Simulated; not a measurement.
AgAlO2, ordered on the rocksalt lattice (R-3m) with 4 atoms a cell, relaxed with r2SCAN. It is trigonal, R-3m (No. 166); a = 2.859 Å, c = 17.663 Å in the conventional setting, 10.42 Å³ an atom. Around Ag lie 6 O at 2.57 Å; around Al lie 6 O at 1.92 Å; around O lie 3 Al at 1.92 Å and 3 Ag at 2.57 Å.

```yaml
crystal:
  lattice:
    - [1.42970, 0.82544, 5.88759]
    - [-1.42970, 0.82544, 5.88759]
    - [0.00000, -1.65088, 5.88759]
  atoms:
    - { symbol: Ag, position: [0.00000, 0.00000, 0.00000] }
    - { symbol: Al, position: [0.50000, 0.50000, 0.50000] }
    - { symbol: O, position: [0.22197, 0.22197, 0.22197] }
    - { symbol: O, position: [0.77803, 0.77803, 0.77803] }
```

The questions ask for values computed with an electronic-structure code on this geometry. The cell comes from a prototype generator: it can be a known phase or a hypothetical one. No magnetic order is allowed.

Given (10×10×10 mesh): With LDA the valence top lies at k = (-0.010, 0.193, -0.203) and the conduction bottom at Γ, 0.88 eV higher; the smallest vertical gap, at Γ, is 1.90 eV.

Q: What does PBE+SOC give for the gap (10×10×10 mesh)?

A: The PBE+SOC gap is indirect, 0.93 eV (k = (-0.010, 0.193, -0.203) to Γ), below the direct gap of 1.94 eV at Γ. Spin-orbit coupling itself accounts for -0.01 eV. The gap differs by +0.05 eV from LDA's.

Q: What does HSE06 give for the gap (8×8×8 mesh)?

A: The HSE06 gap is indirect, 2.35 eV (k = (-0.010, 0.193, -0.203) to Γ), below the direct gap of 3.38 eV at Γ. The gap differs by +1.47 eV from LDA's.

Q: Estimate the gap with HSE06+SOC on 6×6×6.

A: With HSE06+SOC the valence top lies at k = (-0.010, 0.193, -0.203) and the conduction bottom at Γ, 2.34 eV higher; the smallest vertical gap, at Γ, is 3.37 eV. The gap differs by +1.46 eV from LDA's.

Q: Order these levels by the gap that they give, smallest first.
A. HSE06
B. PBE0
C. PBE
D. Hartree-Fock
E. DDH-PBE0
F. LDA
G. r2SCAN

A: F (0.88 eV), C (0.94 eV), G (1.40 eV), A (2.35 eV), E (2.40 eV), B (3.07 eV), D (10.82 eV).

Q: How strongly does the crystal screen a field with clamped ions (PBE)?

A: The clamped-ion dielectric constant comes out as 5.28 along x and y, 6.64 along z. Born charges, averaged over directions: Ag +1.41, Al +3.11, O -2.26 e.

Q: Relaxed again with PBEsol, is the cell stable at the zone centre, and where do its optical modes lie?

A: One optical level at Γ is imaginary (69i cm⁻¹, printed negative). By the program's warning the force constants, and with them frequencies and ε⁰, aren't converged on this mesh, so whether the cell is unstable needs a finer one.

Only the levels marked +SOC include spin-orbit coupling.

Where an edge lies off the special points, it is a point of the mesh or the k point where a search put PBE's edge or least direct gap, reused for the other functionals, whose own edges may lie a little apart.

Coordinates of k points refer to the reciprocal vectors of the primitive cell of the runs.

Time and hardware: 14 timed runs behind this took 6.2 s to 12 min of wall time each (median 2 min), on 2 threads of Arm Neoverse N1. For example: LDA single point (4 atoms), 6.2 s; r2SCAN single point (4 atoms), 17 s; PBEsol relaxation (4 atoms), 32 s; PBE relaxation (4 atoms), 79 s; PBEsol phonon run, 6 min; HSE06 single point (4 atoms), 8.9 min. Launch command: `dft run input.yaml --threads 2 --pin off --max-ram 2211MiB --backend cpu --events-out ev --progress --plain --runs-dir out`. This isn't a like-for-like benchmark. The hosts were shared, so the times are rough. The program was a development build.
